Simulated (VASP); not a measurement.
# ZrH (F-43m) in VASP: settings compared, part 2 of 2

VASP 6.6.1. Earlier steps stand in the parts before.

### Step 3. Relaxation of cell and atoms, PBE

This run uses another cell than the first one, of 13.45 Å³/atom, 0.991 times its volume.

INCAR

```
SYSTEM = ZrH
PREC = Accurate
ENCUT = 520
EDIFF = 1E-7
ISMEAR = 0
SIGMA = 0.1
LREAL = .False.
LASPH = .True.
NELM = 120
ALGO = Normal
ISIF = 3
LWAVE = .False.
LCHARG = .False.
GGA = PE
IBRION = 2
NSW = 60
EDIFFG = -0.005
POTIM = 0.3
```

KPOINTS

```
regular mesh
0
Gamma
  16 16 16
  0 0 0
```

POSCAR

```
ZrH                                     
1.0
    0.0000000000      2.3780195217      2.3780195217
    2.3780195217      0.0000000000      2.3780195217
    2.3780195217      2.3780195217      0.0000000000
  Zr              H             
     1     1
Direct
     0.2500000000000000    0.2500000000000000    0.2500000000000000
     0.5000000000000000    0.5000000000000000    0.5000000000000000
```

Potentials or basis: VASP PAW PBE potentials, release 64 (Zr_sv, H).

Command:

```bash
cat potpaw_PBE.64/Zr_sv/POTCAR potpaw_PBE.64/H/POTCAR > POTCAR
mpirun -np 1 vasp_std > vasp.out
```

OUTCAR:

```text
SYSTEM = ZrH
   PREC = Accurate
   ENCUT = 520
   EDIFF = 1E-7
   ISMEAR = 0
   LREAL = .False.
   LASPH = .True.
   NELM = 120
   ISIF = 3
   GGA = PE
   IBRION = 2
   NSW = 60
   EDIFFG = -0.005
   POTIM = 0.3

 ion  position               nearest neighbor table
   1  0.250  0.250  0.250-   2 2.06   2 2.06   2 2.06   2 2.06
   2  0.500  0.500  0.500-   1 2.06   1 2.06   1 2.06   1 2.06

  LATTYP: Found a face centered cubic cell.
 ALAT       =     4.7560390434

  Lattice vectors:

 A1 = (   0.0000000000,   2.3780195217,   2.3780195217)
 A2 = (   2.3780195217,   0.0000000000,   2.3780195217)
 A3 = (   2.3780195217,   2.3780195217,   0.0000000000)

Analysis of symmetry for initial positions (statically):
=====================================================================
 Subroutine PRICEL returns:
 Original cell was already a primitive cell.

 Routine SETGRP: Setting up the symmetry group for a
 face centered cubic supercell.

 Subroutine GETGRP returns: Found 24 space group operations
[... 176 lines left out ...]
  band No.  band energies     occupation
      1     -41.1408      2.00000
      2     -18.8314      2.00000
      3     -18.8314      2.00000
      4     -18.8314      2.00000
      5      -0.1144      2.00000
      6       8.3240      0.00000
      7       8.3240      0.00000
      8       8.3240      0.00000
      9      10.6530      0.00000
     10      10.6530      0.00000
[... 287 lines left out ...]
 k-point    24 :      -0.0625    0.0625    0.0000
  band No.  band energies     occupation
      1     -41.1328      2.00000
      2     -18.8953      2.00000
      3     -18.8491      2.00000
      4     -18.8358      2.00000
      5       0.1115      2.00000
      6       7.7111      1.37114
      7       8.4519      0.00000
      8       8.4701      0.00000
      9      10.4213      0.00000
     10      10.6460      0.00000

 [... further k-points ...]

------------------------ aborting loop because EDIFF is reached ----------------------------------------

  FORCE on cell =-STRESS in cart. coord.  units (eV):
  Direction    XX          YY          ZZ          XY          YZ          ZX
  --------------------------------------------------------------------------------------
  -------------------------------------------------------------------------------------
  Total        0.0026318      0.0026318      0.0026318      0.0000000      0.0000000      0.0000000
  in kB        0.1567769      0.1567769      0.1567769      0.0000000      0.0000000      0.0000000
  external PRESSURE =       0.1567769 kB  Pullay stress =       0.0000000 kB

 VOLUME and BASIS-vectors are now :
 -----------------------------------------------------------------------------
  energy-cutoff  :      520.00
  volume of cell :       26.90
      direct lattice vectors                 reciprocal lattice vectors
     0.000000000  2.378019522  2.378019522    -0.210258997  0.210258997  0.210258997
     2.378019522  0.000000000  2.378019522     0.210258997 -0.210258997  0.210258997
     2.378019522  2.378019522  0.000000000     0.210258997  0.210258997 -0.210258997

 POSITION                                       TOTAL-FORCE (eV/Angst)
 -----------------------------------------------------------------------------------
      1.18901      1.18901      1.18901        -0.000000     -0.000000     -0.000000
      2.37802      2.37802      2.37802         0.000000      0.000000      0.000000
 -----------------------------------------------------------------------------------
    total drift:                               -0.000000     -0.000000     -0.000000

  FREE ENERGIE OF THE ION-ELECTRON SYSTEM (eV)
  ---------------------------------------------------
  free  energy   TOTEN  =       -12.5737983405 eV

  energy  without entropy=      -12.5660405337  energy(sigma->0) =      -12.56991944

 reached required accuracy - stopping structural energy minimisation
```

OSZICAR:

```text
N       E                     dE             d eps       ncg     rms          rms(c)
DAV:   1     0.860078161084E+02    0.86008E+02   -0.72288E+03  2900   0.121E+03
DAV:   2    -0.839743870919E+01   -0.94405E+02   -0.92973E+02  3112   0.316E+02
DAV:   3    -0.135183283050E+02   -0.51209E+01   -0.50936E+01  5410   0.630E+01
DAV:   4    -0.136223895826E+02   -0.10406E+00   -0.10396E+00  3498   0.746E+00
DAV:   5    -0.136244127604E+02   -0.20232E-02   -0.20228E-02  4310   0.806E-01    0.126E+01
DAV:   6    -0.127321835576E+02    0.89223E+00   -0.15485E+00  3186   0.109E+01    0.476E+00
DAV:   7    -0.125711501470E+02    0.16103E+00   -0.77086E-01  3454   0.690E+00    0.856E-01
DAV:   8    -0.125746248757E+02   -0.34747E-02   -0.37068E-02  3220   0.254E+00    0.401E-01
DAV:   9    -0.125738168933E+02    0.80798E-03   -0.52382E-03  3336   0.689E-01    0.575E-02
DAV:  10    -0.125737999805E+02    0.16913E-04   -0.20968E-04  3344   0.139E-01    0.163E-02
DAV:  11    -0.125737993106E+02    0.66983E-06   -0.75525E-06  3576   0.305E-02    0.789E-03
DAV:  12    -0.125737983748E+02    0.93581E-06   -0.16651E-06  3358   0.111E-02    0.678E-04
DAV:  13    -0.125737983405E+02    0.34363E-07   -0.39071E-08  1760   0.243E-03
   1 F= -.12573798E+02 E0= -.12569919E+02  d E =-.125738E+02
```

CONTCAR:

```text
ZrH
   1.00000000000000
     0.0000000000000000    2.3780195217000002    2.3780195217000002
     2.3780195217000002    0.0000000000000000    2.3780195217000002
     2.3780195217000002    2.3780195217000002    0.0000000000000000
  Zr              H
     1     1
Direct
     0.2500000000000000    0.2500000000000000    0.2500000000000000
     0.5000000000000000    0.5000000000000000    0.5000000000000000

  0.00000000E+00  0.00000000E+00  0.00000000E+00
  0.00000000E+00  0.00000000E+00  0.00000000E+00
```

Run time: 27 s. Hardware: 1 thread of Intel Xeon 6975P-C (Granite Rapids), shared host; peak memory 0.18 GiB.

What came out:

| Item | Value |
| --- | --- |
| Free energy | -12.5738 eV |
| Pressure after relaxing | 0.0 GPa |
| Band gap on the k mesh | none (metal or under the smearing width) |

Final structure:
```xyz
2
Lattice="0.0000 2.3780 2.3780 2.3780 0.0000 2.3780 2.3780 2.3780 0.0000" Properties=species:S:1:pos:R:3 pbc="T T T"
Zr    1.1890    1.1890    1.1890
H     2.3780    2.3780    2.3780
```

Levels at points of the mesh, in eV from the Fermi level:
```tsv
k point	band 4	band 5	band 6	band 7	band 8	band 9
(0.00, 0.00, 0.00)	-26.58	-7.86	0.58	0.58	0.58	2.91
(0.50, 0.00, 0.00)	-26.66	-6.05	-0.42	0.58	0.58	4.32
(0.50, 0.50, 0.00)	-26.80	-5.48	-2.65	0.48	4.42	4.64
```

Caveat: the relaxation stopped at its first step, so nothing moved.

### Step 4. Single point, r2SCAN

This run uses another cell than the first one, of 13.45 Å³/atom, 0.991 times its volume.

INCAR

```
SYSTEM = ZrH
PREC     = Accurate       ! precision mode
ENCUT    = 520            ! plane-wave cutoff, eV
EDIFF    = 1E-6           ! SCF threshold, eV
ISMEAR   = 0              ! smearing method
SIGMA    = 0.1            ! smearing width, eV
LREAL    = .FALSE.        ! projectors in reciprocal space
LASPH    = .TRUE.         ! aspherical terms in the spheres
NELM     = 150            ! most SCF steps
ALGO     = Normal         ! electronic algorithm
ISIF     = 2              ! what is computed and relaxed
LWAVE    = .FALSE.        ! write WAVECAR
LCHARG   = .FALSE.        ! write CHGCAR
METAGGA  = R2SCAN         ! meta-GGA
LMIXTAU  = .TRUE.
```

KPOINTS

```
Automatic mesh
0
G
  16 16 16
  0 0 0
```

POSCAR is that of step 3.

Command:

```bash
cat potpaw_PBE.64/Zr_sv/POTCAR potpaw_PBE.64/H/POTCAR > POTCAR
mpirun -np 1 vasp_std > vasp.out
```

It took 2.3 min on 1 thread of Intel Xeon 6975P-C (Granite Rapids), shared host; peak memory 0.18 GiB.

It converged, with:

```
Free energy            : -26.9947 eV
Pressure               : -0.2 GPa
Band gap on the k mesh : none (metal or under the smearing width)
```

Levels at points of the mesh, in eV from the Fermi level:
| k point | band 3 | band 4 | band 5 | band 6 | band 7 | band 8 | band 9 | band 10 |
| --- | --- | --- | --- | --- | --- | --- | --- | --- |
| (0.00, 0.00, 0.00) | -27.60 | -27.60 | -8.37 | 0.69 | 0.69 | 0.69 | 3.20 | 3.20 |
| (0.50, 0.00, 0.00) | -27.69 | -27.69 | -6.45 | -0.61 | 0.72 | 0.72 | 4.60 | 4.60 |
| (0.50, 0.50, 0.00) | -27.84 | -27.84 | -5.86 | -2.77 | 0.37 | 4.74 | 4.89 | 4.89 |

Caveat: the PAW data sets were made with another functional, which shifts forces and pressure a little.

### Step 5. Relaxation of cell and atoms, PBE

This run uses another cell than the first one, of 12.12 Å³/atom, 0.894 times its volume.

INCAR

```
SYSTEM = ZrH
PREC = Accurate
ENCUT = 520
EDIFF = 1E-6
ISMEAR = 0
SIGMA = 0.1
LREAL = .False.
LASPH = .True.
NELM = 120
ALGO = Normal
ISIF = 3
LWAVE = .False.
LCHARG = .False.
GGA = PE
IBRION = 2
NSW = 90
EDIFFG = -0.01
```

KPOINTS

```
regular mesh
0
Gamma
  19 19 19
  0 0 0
```

POSCAR

```
ZrH
1.0
   -1.6060000000      1.6060000000      2.3500000000
    1.6060000000     -1.6060000000      2.3500000000
    1.6060000000      1.6060000000     -2.3500000000
Zr H
1 1
Direct
    0.0000000000      0.0000000000      0.0000000000
    0.5000000000      0.5000000000      0.0000000000
```

Command:

```bash
cat potpaw_PBE.64/Zr_sv/POTCAR potpaw_PBE.64/H/POTCAR > POTCAR
mpirun -np 1 vasp_std > vasp.out
```

It took 4.9 min on 1 thread of Intel Xeon 6975P-C (Granite Rapids), shared host; peak memory 0.28 GiB.

It converged, with:

| Item | Value |
| --- | --- |
| Free energy | -12.5659 eV |
| Relaxed volume | 12.11 Å³/atom |
| Relaxed cell | a = 3.334 Å, b = 3.334 Å, c = 3.334 Å, α = 124.44°, β = 124.44°, γ = 82.47° |
| Space group after relaxing (to 0.05 Å) | I4/mmm (No. 139) |
| Energy gained by relaxing | 7.5 meV/atom |
| Ionic steps | 14 |
| Pressure after relaxing | 0.0 GPa |
| Band gap on the k mesh | none (metal or under the smearing width) |

The path:
```
step  energy change (eV)  largest force (eV/Å)  pressure (GPa)  volume (Å³)
   1              0.0000                0.0000           -0.09        24.24
   2             -0.0010                0.0000            0.00        24.22
   3             -0.0045                0.0000            0.24        24.15
   4             -0.0108                0.0000            0.98        23.98
   5             -0.0032                0.0000            3.68        23.59
   6             -0.0126                0.0000            1.52        23.89
   7             -0.0126                0.0000            1.94        23.82
   8             -0.0131                0.0000            1.80        23.86
   9             -0.0137                0.0000            1.38        23.95
  10             -0.0138                0.0000            1.29        23.97
  11             -0.0142                0.0000            1.05        24.02
  12             -0.0149                0.0000            0.33        24.15
  13             -0.0143                0.0000           -1.01        24.40
  14             -0.0150                0.0000           -0.03        24.21
```

Final structure:
```xyz
2
Lattice="-1.5539 1.5539 2.5070 1.5539 -1.5539 2.5070 1.5539 1.5539 -2.5070" Properties=species:S:1:pos:R:3 pbc="T T T"
Zr    0.0000    0.0000    0.0000
H     0.0000    0.0000    2.5070
```

Levels at points of the mesh, in eV from the Fermi level:
| k point | band 4 | band 5 | band 6 | band 7 | band 8 | band 9 | band 10 |
| --- | --- | --- | --- | --- | --- | --- | --- |
| (0.00, 0.00, 0.00) | -26.28 | -8.50 | -0.06 | 1.40 | 1.40 | 1.56 | 3.90 |

### Step 6. Overview

```tsv
task	level	cell	k mesh	gap on the mesh (eV)	pressure (GPa)
relaxation of cell and atoms	PBE	relaxed	16 × 16 × 16	none	0.0
single point	r2SCAN	F-43m, 13.45 Å³/atom	16 × 16 × 16	none	-0.2
relaxation of cell and atoms	PBE	relaxed	19 × 19 × 19	none	0.0
```

Alike in all rows: potentials or basis VASP PAW PBE potentials, release 64 (Zr_sv, H); no spin polarisation; cutoff (eV) 520; smearing gaussian 0.1 eV.

Caveats: the relaxation stopped at its first step, so nothing moved (some runs); the PAW data sets were made with another functional, which shifts forces and pressure a little (some runs).

Absolute energies hang on the potentials; compare differences alone.
